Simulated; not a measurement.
# A strain series on BeS (zincblende): xy shear, engineering strain (angle)

Zincblende BeS, relaxed with r2SCAN in a plane-wave code, then strained (xy shear, engineering strain (angle); angles, axes as in the cell below) with the atoms relaxed again within the symmetry that is left. It is cubic, F-43m (No. 216); conventional cell a = 4.869 Å, 14.43 Å³ an atom. Around Be lie 4 S at 2.11 Å; around S lie 4 Be at 2.11 Å. No spin polarisation and no zero-point or thermal motion.

```yaml
crystal:
  lattice:
    - [0.00000, 2.43431, 2.43431]
    - [2.43431, 0.00000, 2.43431]
    - [2.43431, 2.43431, 0.00000]
  atoms:
    - { symbol: Be, position: [0.00000, 0.00000, 0.00000] }
    - { symbol: S, position: [0.25000, 0.25000, 0.25000] }
```

Gaps are the least over each mesh (PBE 10×10×10, r2SCAN 10×10×10, HSE06 6×6×6 when unstrained) and the special points, which keep their unstrained names; stress is the change from the unstrained cell, compression positive.

| strain (%) | gap, PBE (eV) | gap, r2SCAN (eV) | gap, HSE06 (eV) | edges, HSE06 | xy stress, r2SCAN (GPa) | energy rise, r2SCAN (meV/atom) |
| --- | --- | --- | --- | --- | --- | --- |
| 0.0 | 3.135 | 3.589 | 4.085 | Γ → X | 0.00 | 0.0 |
| +1.22 | 3.087 | 3.538 | 4.035 | Γ → X | -1.07 | 0.6 |
| +1.5 | 3.074 | 3.524 | 4.022 | Γ → X | -1.31 | 0.9 |
| +1.54 | 3.072 | 3.522 | 4.020 | Γ → X | -1.35 | 0.9 |
| +2.34 | 3.033 | 3.480 | 3.979 | Γ → X | -2.05 | 2.2 |
| +2.5 | 3.024 | 3.471 | 3.971 | Γ → X | -2.19 | 2.5 |

**Question.** Estimate the row for a strain of +3.9 %.

**Answer.**

| strain (%) | gap, PBE (eV) | gap, r2SCAN (eV) | gap, HSE06 (eV) | edges, HSE06 | xy stress, r2SCAN (GPa) | energy rise, r2SCAN (meV/atom) |
| --- | --- | --- | --- | --- | --- | --- |
| +3.9 | 2.943 | 3.384 | 3.887 | Γ → X | -3.41 | 6.0 |

The meshes of the hybrids are coarse, so their gaps aren't converged to the digits shown.

Wall-clock times with 2 atoms in the input: PBE single point (7 runs), 1 to 2.8 s each; r2SCAN single point (7 runs), 2 to 6.8 s each; HSE06 single point (7 runs), 12 to 37 s each. They ran on 2 to 4 threads of various AMD EPYC, Arm Neoverse and Intel Xeon processors (where recorded). Launch command of the longest: `dft run input.yaml --threads 2 --pin off --max-ram 2211MiB --backend cpu --events-out ev --progress --plain --runs-dir out`. This isn't a like-for-like benchmark. Some hosts were shared, so the times are rough. The program was a development build.
